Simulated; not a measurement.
Method: DFT PBE, scalar-relativistic, plane waves, PAW. Cutoff 420 eV, Γ-centred meshes of about 0.25 Å⁻¹ or finer for metals and 0.3 Å⁻¹ for insulators (2π included), Gaussian smearing. No spin polarisation.

Relaxed forms of Zn₅O₂:

Cell 1.

Space group P3m1 (No. 156). a = 3.139 Å, b = 3.139 Å, c = 11.592 Å, α = 90.00°, β = 90.00°, γ = 120.00°
```csv
atom,site,symmetry,x,y,z
Zn,1b,3m.,0.3333,0.6667,0.4845
Zn,1a,3m.,0.0000,0.0000,0.2411
Zn,1c,3m.,0.6667,0.3333,0.0034
Zn,1c,3m.,0.6667,0.3333,0.6691
Zn,1b,3m.,0.3333,0.6667,0.8411
O,1a,3m.,0.0000,0.0000,0.4092
O,1c,3m.,0.6667,0.3333,0.1716
```

Cell 2.

Space group I4/mmm (No. 139). a = 7.623 Å, b = 7.623 Å, c = 5.538 Å, α = 90.00°, β = 90.00°, γ = 90.00°
```tsv
atom	site	symmetry	x	y	z
Zn	8i	m2m.	0.0000	0.6902	0.0000
Zn	2a	4/mmm	0.0000	0.0000	0.0000
O	4d	-4m2	0.0000	0.5000	0.7500
```

Problem. How do gap and energy differ between these forms?

Solution. Gaps on the mesh: 1.07 eV for cell 2, none for cell 1. Lowest in energy is cell 1; cell 2 lies 138 meV/atom higher. The widest gap doesn't belong to the lowest form. Counting Zn atoms around O (those within 1.25 times the shortest such distance or 1.15 times the sum of covalent radii): cell 1 (P3m1, 14.1 Å³/atom) has O 4; cell 2 (I4/mmm, 23.0 Å³/atom) has O 4.

Gaps are read on each cell's k mesh and can be smaller between its points; Kohn–Sham gaps at this level usually fall short of measured ones, and a small gap can close altogether. With atoms moved at random, cell 1 came back. Cell 2 had no clear such test and can be a saddle point. Some types were kept out of the candidates beforehand, so the set may lack a known form.

Wall-clock times, where recorded: PBE cell relaxation (2 runs, 7 atoms), 81 s to 3.8 min each on one thread; PBE phonon run, 7.7 min on 3 threads. They ran on Intel Xeon Platinum 8259CL (Skylake/Cascade Lake). Launch command of the longest: `dft run input.yaml --threads 3 --pin off --max-ram 7680MiB --backend cpu --events-out ev --progress --plain --runs-dir out`. The times give a sense of scale, and aren't a controlled comparison. The hosts were shared, so the times are rough. The program was a development build.
